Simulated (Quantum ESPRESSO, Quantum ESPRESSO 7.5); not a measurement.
# C(111), Cl on both faces, 5 bilayers against a metal electrode, stepped through the charge of the slab

Wanted: a table for C(111), Cl on both faces, 5 bilayers against a metal electrode against the charge of the slab, and what can be fitted to it.

Method: plane-wave DFT, PBE, GBRV ultrasoft pseudopotentials, in Quantum ESPRESSO 7.5.

## (1) Starting point

The structure is cubic, space group Fd-3m (No. 227). The conventional cell has a = 3.570 Å, b = 3.570 Å, c = 3.570 Å, α = 90.00°, β = 90.00°, γ = 90.00°. Nearest to C lie 4 C at 1.55 Å.

Set-up: The slab is relaxed neutral, then held. ESM with bc3: vacuum below and a metal electrode about 6 Å above the top atoms. Fermi-Dirac smearing of 0.004 Ry and a dense mesh. Charges are set per cell from the starting area. The slabs take the lattice constants of the bulk relaxed by the same program.

Members 2, 3, 4.5, 6, 7 and 8 took the same steps and show in the table alone.

## (2) Relaxing cell and ions of the reference

The bulk crystal is relaxed in cell and atoms; the members are built on its lattice constants.

ref.vc.in

```
&control
  prefix = 'ref.vc'
  outdir = './out'
  pseudo_dir = './pseudo'
  nstep = 40
  forc_conv_thr = 0.0003
  calculation = 'vc-relax'
/
&system
  ibrav = 0
  nat = 6
  ntyp = 1
  ecutwfc = 50
  ecutrho = 250
  occupations = 'smearing'
  smearing = 'fd'
  degauss = 0.002
/
&electrons
  conv_thr = 1e-09
  mixing_beta = 0.4
  electron_maxstep = 120
/
&ions
/
&cell
  press_conv_thr = 0.3
/
ATOMIC_SPECIES
  C   12.0110  c_pbe_v1.2.uspp.F.UPF
CELL_PARAMETERS angstrom
  2.52437120883597 0.00000000000000 0.00000000000000
  -1.26218560441799 2.18616959543399 0.00000000000000
  0.00000000000000 0.00000000000000 6.18342138302089
ATOMIC_POSITIONS crystal
  C   0.000000000000 0.000000000000 0.000000000000
  C   0.333333333333 0.666666666667 0.083333333333
  C   0.333333333333 0.666666666667 0.333333333333
  C   0.666666666667 0.333333333333 0.416666666667
  C   0.666666666667 0.333333333333 0.666666666667
  C   0.000000000000 0.000000000000 0.750000000000
K_POINTS automatic
  10 10 4 0 0 0
```

On the command line:

```
> OMP_NUM_THREADS=1 mpirun -n 4 pw.x -nk 4 -in ref.vc.in > ref.vc.out
```

The log of the run:

```text
Program PWSCF v.7.5 starts
[citation notice left out]

     Parallel version (MPI & OpenMP), running on       4 processor cores
     Number of MPI processes:                 4
     Threads/MPI process:                     1

     MPI processes distributed on     1 nodes
[...]
Current dimensions of program PWSCF are:
     Max number of different atomic species (ntypx) = 10
     Max number of k-points (npk) =  40000
     Max angular momentum in pseudopotentials (lmaxx) =  4
     Found identity + (  0.3333 -0.3333  0.3333) symmetry
     This is a supercell, fractional translations are disabled
     Message from routine setup:
     using ibrav=0 with symmetry is DISCOURAGED, use correct ibrav instead

     K-points division:     npool     =       4
     Subspace diagonalization in iterative solution of the eigenvalue problem:
     a serial algorithm will be used

     G-vector sticks info
     --------------------
     sticks:   dense  smooth     PW     G-vecs:    dense   smooth      PW
     Sum         385     313     97                15263    11045    1889

     Using Slab Decomposition

     bravais-lattice index     =            0
     lattice parameter (alat)  =       4.7704  a.u.
     unit-cell volume          =     230.2833 (a.u.)^3
     number of atoms/cell      =            6
     number of atomic types    =            1
     number of electrons       =        24.00
     number of Kohn-Sham states=           16
     kinetic-energy cutoff     =      50.0000  Ry
     charge density cutoff     =     250.0000  Ry
     scf convergence threshold =      1.0E-09
     mixing beta               =       0.4000
     number of iterations used =            8  plain     mixing
     energy convergence thresh.=      1.0E-04
     force convergence thresh. =      3.0E-04
     press convergence thresh. =      3.0E-01
     Exchange-correlation= SLA  PW   PBE  PBE
                           (   1   4   3   4   0   0   0)
     nstep                     =           40

     celldm(1)=   4.770370  celldm(2)=   0.000000  celldm(3)=   0.000000
     celldm(4)=   0.000000  celldm(5)=   0.000000  celldm(6)=   0.000000

     crystal axes: (cart. coord. in units of alat)
               a(1) = (   1.000000   0.000000   0.000000 )
               a(2) = (  -0.500000   0.866025   0.000000 )
               a(3) = (   0.000000   0.000000   2.449490 )

     reciprocal axes: (cart. coord. in units 2 pi/alat)
               b(1) = (  1.000000  0.577350 -0.000000 )
               b(2) = (  0.000000  1.154701  0.000000 )
               b(3) = (  0.000000 -0.000000  0.408248 )

     PseudoPot. # 1 for C  read from file:
     ./pseudo/c_pbe_v1.2.uspp.F.UPF
     Pseudo is Ultrasoft + core correction, Zval =  4.0
     Generated by new atomic code, or converted to UPF format
     Using radial grid of  721 points,  4 beta functions with:
                l(1) =   0
                l(2) =   0
                l(3) =   1
                l(4) =   1
     Q(r) pseudized with  8 coefficients,  rinner =    1.100   1.100   1.100

     atomic species   valence    mass     pseudopotential
     C                 4.00    12.01100     C ( 1.00)

      6 Sym. Ops. (no inversion) found

   Cartesian axes

     site n.     atom                  positions (alat units)
         1        C      tau(   1) = (   0.0000000   0.0000000   0.0000000  )
         2        C      tau(   2) = (  -0.0000000   0.5773503   0.2041241  )
         3        C      tau(   3) = (  -0.0000000   0.5773503   0.8164966  )
         4        C      tau(   4) = (   0.5000000   0.2886751   1.0206207  )
         5        C      tau(   5) = (   0.5000000   0.2886751   1.6329932  )
         6        C      tau(   6) = (   0.0000000   0.0000000   1.8371173  )

     number of k points=    50  Fermi-Dirac smearing, width (Ry)=  0.0020
                       cart. coord. in units 2pi/alat
        k(    1) = (   0.0000000   0.0000000   0.0000000), wk =   0.0050000
        k(    2) = (   0.0000000   0.0000000   0.1020621), wk =   0.0100000
        k(    3) = (   0.0000000   0.0000000  -0.2041241), wk =   0.0050000
        k(    4) = (   0.0000000   0.1154701   0.0000000), wk =   0.0300000
        k(    5) = (   0.0000000   0.1154701   0.1020621), wk =   0.0300000
        k(    6) = (   0.0000000   0.1154701  -0.2041241), wk =   0.0300000
        k(    7) = (   0.0000000   0.2309401   0.0000000), wk =   0.0300000
        k(    8) = (   0.0000000   0.2309401   0.1020621), wk =   0.0300000
        k(    9) = (   0.0000000   0.2309401  -0.2041241), wk =   0.0300000
        k(   10) = (   0.0000000   0.3464102   0.0000000), wk =   0.0300000
[...]
k(   50) = (  -0.2000000  -0.4618802   0.1020621), wk =   0.0600000

     Dense  grid:    15263 G-vectors     FFT dimensions: (  25,  25,  60)

     Smooth grid:    11045 G-vectors     FFT dimensions: (  24,  24,  54)

     Estimated max dynamical RAM per process >      18.88 MB

     Estimated total dynamical RAM >      64.33 MB

     Initial potential from superposition of free atoms

     starting charge      23.9998, renormalised to      24.0000
     Starting wfcs are   24 randomized atomic wfcs

     total cpu time spent up to now is        0.5 secs

     per-process dynamical memory:    18.2 Mb

     Self-consistent Calculation

     iteration #  1     ecut=    50.00 Ry     beta= 0.40
     Davidson diagonalization with overlap
     ethr =  1.00E-02,  avg # of iterations =  2.5

     total cpu time spent up to now is        1.1 secs

     total energy              =     -68.90708083 Ry
     estimated scf accuracy    <       0.34012841 Ry

     iteration #  2     ecut=    50.00 Ry     beta= 0.40
[...]
total energy              =     -68.87711114 Ry
     estimated scf accuracy    <       0.09003187 Ry

     iteration #  3     ecut=    50.00 Ry     beta= 0.40
[...]
total energy              =     -68.88504770 Ry
     estimated scf accuracy    <       0.00078791 Ry

     iteration #  4     ecut=    50.00 Ry     beta= 0.40
[...]
total energy              =     -68.88537164 Ry
     estimated scf accuracy    <       0.00008244 Ry

     iteration #  5     ecut=    50.00 Ry     beta= 0.40
[...]
total energy              =     -68.88538740 Ry
     estimated scf accuracy    <       0.00000213 Ry

     iteration #  6     ecut=    50.00 Ry     beta= 0.40
[...]
Sum         385     313     97                15335    11045    1937

     Using Slab Decomposition

     bravais-lattice index     =            0
     lattice parameter (alat)  =       4.7704  a.u.
     unit-cell volume          =     230.5809 (a.u.)^3
     number of atoms/cell      =            6
     number of atomic types    =            1
     number of electrons       =        24.00
     number of Kohn-Sham states=           16
     kinetic-energy cutoff     =      50.0000  Ry
     charge density cutoff     =     250.0000  Ry
     scf convergence threshold =      1.0E-09
     mixing beta               =       0.4000
     number of iterations used =            8  plain     mixing
     press convergence thresh. =      3.0E-01
     Exchange-correlation= SLA  PW   PBE  PBE
                           (   1   4   3   4   0   0   0)

     celldm(1)=   4.770370  celldm(2)=   0.000000  celldm(3)=   0.000000
     celldm(4)=   0.000000  celldm(5)=   0.000000  celldm(6)=   0.000000

     crystal axes: (cart. coord. in units of alat)
               a(1) = (   1.000433   0.000000   0.000000 )
               a(2) = (  -0.500216   0.866400   0.000000 )
               a(3) = (   0.000000   0.000000   2.450533 )

     reciprocal axes: (cart. coord. in units 2 pi/alat)
               b(1) = (  0.999567  0.577100 -0.000000 )
               b(2) = ( -0.000000  1.154201  0.000000 )
               b(3) = (  0.000000 -0.000000  0.408074 )

     PseudoPot. # 1 for C  read from file:
     ./pseudo/c_pbe_v1.2.uspp.F.UPF
     Pseudo is Ultrasoft + core correction, Zval =  4.0
     Generated by new atomic code, or converted to UPF format
     Using radial grid of  721 points,  4 beta functions with:
                l(1) =   0
                l(2) =   0
                l(3) =   1
                l(4) =   1
     Q(r) pseudized with  8 coefficients,  rinner =    1.100   1.100   1.100

     atomic species   valence    mass     pseudopotential
     C                 4.00    12.01100     C ( 1.00)

      6 Sym. Ops. (no inversion) found

   Cartesian axes

     site n.     atom                  positions (alat units)
         1        C      tau(   1) = (  -0.0000000  -0.0000000   0.0000001  )
         2        C      tau(   2) = (  -0.0000000   0.5776002   0.2042111  )
         3        C      tau(   3) = (  -0.0000000   0.5776002   0.8168446  )
         4        C      tau(   4) = (   0.5002164   0.2888001   1.0210555  )
         5        C      tau(   5) = (   0.5002164   0.2888001   1.6336886  )
         6        C      tau(   6) = (  -0.0000000  -0.0000000   1.8378996  )

     number of k points=    50  Fermi-Dirac smearing, width (Ry)=  0.0020
                       cart. coord. in units 2pi/alat
        k(    1) = (   0.0000000   0.0000000   0.0000000), wk =   0.0050000
        k(    2) = (   0.0000000   0.0000000   0.1020186), wk =   0.0100000
        k(    3) = (   0.0000000   0.0000000  -0.2040372), wk =   0.0050000
        k(    4) = (  -0.0000000   0.1154201   0.0000000), wk =   0.0300000
        k(    5) = (  -0.0000000   0.1154201   0.1020186), wk =   0.0300000
        k(    6) = (  -0.0000000   0.1154201  -0.2040372), wk =   0.0300000
        k(    7) = (  -0.0000000   0.2308402   0.0000000), wk =   0.0300000
        k(    8) = (  -0.0000000   0.2308402   0.1020186), wk =   0.0300000
        k(    9) = (  -0.0000000   0.2308402  -0.2040372), wk =   0.0300000
        k(   10) = (  -0.0000000   0.3462603   0.0000000), wk =   0.0300000
[...]
k(   50) = (  -0.1999135  -0.4616804   0.1020186), wk =   0.0600000

     Dense  grid:    15335 G-vectors     FFT dimensions: (  25,  25,  60)

     Smooth grid:    11045 G-vectors     FFT dimensions: (  24,  24,  54)

     Estimated max dynamical RAM per process >      19.05 MB

     Estimated total dynamical RAM >      64.96 MB

     Initial potential from superposition of free atoms

     starting charge      23.9998, renormalised to      24.0000
     Starting wfcs are   24 randomized atomic wfcs

     total cpu time spent up to now is       11.0 secs

     per-process dynamical memory:    18.1 Mb

     Self-consistent Calculation

     iteration #  1     ecut=    50.00 Ry     beta= 0.40
     Davidson diagonalization with overlap
     c_bands:  1 eigenvalues not converged
     c_bands:  1 eigenvalues not converged
     ethr =  1.00E-06,  avg # of iterations = 16.1

     total cpu time spent up to now is       12.5 secs

     total energy              =     -68.90423228 Ry
     estimated scf accuracy    <       0.34924437 Ry

[...]
iteration #  7     ecut=    50.00 Ry     beta= 0.40
[...]
End of self-consistent calculation

          k = 0.0000 0.0000 0.0000 (  1395 PWs)   bands (ev):

    -8.1258  -5.1214  -5.1214   3.9402   3.9402  10.9619  10.9619  10.9619
    10.9619  13.2725  13.2725  13.2725  18.8538  18.8538  18.8540  21.5337

          k = 0.0000 0.0000 0.1020 (  1412 PWs)   bands (ev):

    -7.9342  -6.4171  -3.5502   1.4441   6.7084  10.6038  10.6038  11.5337
    11.5337  12.0524  12.9515  12.9515  19.2745  19.2745  19.5648  21.0446

          k = 0.0000 0.0000-0.2040 (  1406 PWs)   bands (ev):

    -7.3619  -7.3619  -2.3752  -0.0454   9.5326   9.5326  10.4826  10.4826
    12.2538  12.2538  12.2538  12.2538  20.1896  20.1896  20.1896  20.1896

          k =-0.0000 0.1154 0.0000 (  1379 PWs)   bands (ev):

    -7.8806  -4.8858  -4.8848   4.1069   4.1176   9.3892  10.0511  10.4814
    11.1351  11.8860  12.6313  12.9803  19.0536  19.6583  19.7817  20.5718

          k =-0.0000 0.1154 0.1020 (  1388 PWs)   bands (ev):

    -7.6895  -6.1761  -3.3230   1.6527   6.8135   9.2774  10.4462  10.5095
    11.0862  11.2308  12.0268  12.9359  19.3607  19.8755  19.9777  20.2922

          k =-0.0000 0.1154-0.2040 (  1388 PWs)   bands (ev):

    -7.1186  -7.1184  -2.1585   0.1788   9.4421   9.4924   9.5224  10.0942
    10.4887  11.0891  11.9406  12.5961  19.0055  19.8847  21.0668  21.2683

[...]
the Fermi energy is    16.8245 ev

!    total energy              =     -68.88539481 Ry
     estimated scf accuracy    <          4.2E-10 Ry
     smearing contrib. (-TS)   =      -0.00000000 Ry
     internal energy E=F+TS    =     -68.88539481 Ry

     The total energy is F=E-TS. E is the sum of the following terms:
     one-electron contribution =      24.01929947 Ry
     hartree contribution      =       5.81191817 Ry
     xc contribution           =     -22.09560010 Ry
     ewald contribution        =     -76.62101235 Ry

     convergence has been achieved in   7 iterations

     Forces acting on atoms (cartesian axes, Ry/au):

     atom    1 type  1   force =     0.00000000   -0.00000000    0.00000145
     atom    2 type  1   force =     0.00000000    0.00000000    0.00000009
     atom    3 type  1   force =     0.00000000   -0.00000000    0.00000006
     atom    4 type  1   force =     0.00000000   -0.00000000   -0.00000190
     atom    5 type  1   force =    -0.00000000    0.00000000    0.00000051
     atom    6 type  1   force =     0.00000000   -0.00000000   -0.00000021

     Total force =     0.000002     Total SCF correction =     0.000017
     SCF correction compared to forces is large: reduce conv_thr to get better values

     Computing stress (Cartesian axis) and pressure

          total   stress  (Ry/bohr**3)                   (kbar)     P=        0.00
   0.00000007   0.00000000   0.00000000            0.01        0.00        0.00
   0.00000000   0.00000007   0.00000000            0.00        0.01        0.00
  -0.00000000  -0.00000000  -0.00000013           -0.00       -0.00       -0.02

[...]
=------------------------------------------------------------------------------=
   JOB DONE.
=------------------------------------------------------------------------------=
```

Wall time 16 s (4 MPI ranks of Arm Neoverse V1, shared host); peak memory 0.22 GiB; 65 s of CPU time.

Little changed from the start: no atom moved by 0.005 Å and no cell edge by 0.1 %.

 The last row is no step: it is a fresh SCF in the final cell with a new plane-wave basis, -0 meV from the row before.

Read from the output:

```
free energy  : -937.2335 eV
Fermi energy : 16.82 eV
```

(Part 1 of 4 ends here.)

[Logs are printed without paths, hosts, clocks, repeated set-up lines and the standing remarks that a program may print on its own settings, such as how far it seeks lower states.]

[Hosts, paths, dates, database ids (printed as entryN), source tags and the programs' standing remarks are cut or masked in the printed files.]

[Maps of the electrostatic potential energy from the unnamed code leave out the sawtooth potential of an applied field or a dipole correction, so their vacuum need not be flat; planar profiles and work functions include it.]
